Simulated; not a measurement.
GeBr2 (P6_3/mmc) at 2 levels of theory

One geometry, relaxed with PBE+D3(BJ); plane waves with PAW potentials, scalar-relativistic. No spin polarisation. Gaps are the least over mesh and band path; pressure is positive in compression, and isn't given for hybrids.

```
Ge Br
1.0
     3.98913    0.00000    0.00000
    -1.99456    3.45469    0.00000
     0.00000    0.00000   14.06017
Ge Br
2 4
Direct
  0.00000 0.00000 0.00000
  0.00000 0.00000 0.50000
  0.33333 0.66667 0.11573
  0.66667 0.33333 0.88427
  0.33333 0.66667 0.38427
  0.66667 0.33333 0.61573
```

| level | cutoff (eV) | k mesh | gap (eV) | pressure (GPa) |
| --- | --- | --- | --- | --- |
| PBE+D3(BJ) | 420 | 12×12×2 | 2.12 | 0.0 |

Task: What comes out on the same cell with HSE06?

Result:
| level | cutoff (eV) | k mesh | gap (eV) | pressure (GPa) |
| --- | --- | --- | --- | --- |
| HSE06 | 420 | 6×6×2 | 2.92 | - |

The cell holds layers, chains or molecules whose binding is poorly described in rows without D3.

The cell was found from a structure generator's guess, not taken from experiment.

Wall time of the runs with 6 atoms in the input, where recorded: PBE+D3(BJ) cell relaxation, 7.7 s; PBE+D3(BJ) single point, 25 s; HSE06 single point, 7.4 min. They ran on 4 threads of Arm Neoverse V1. The times give a sense of scale, and aren't a controlled comparison. The hosts were shared with other jobs. The program was a development build.
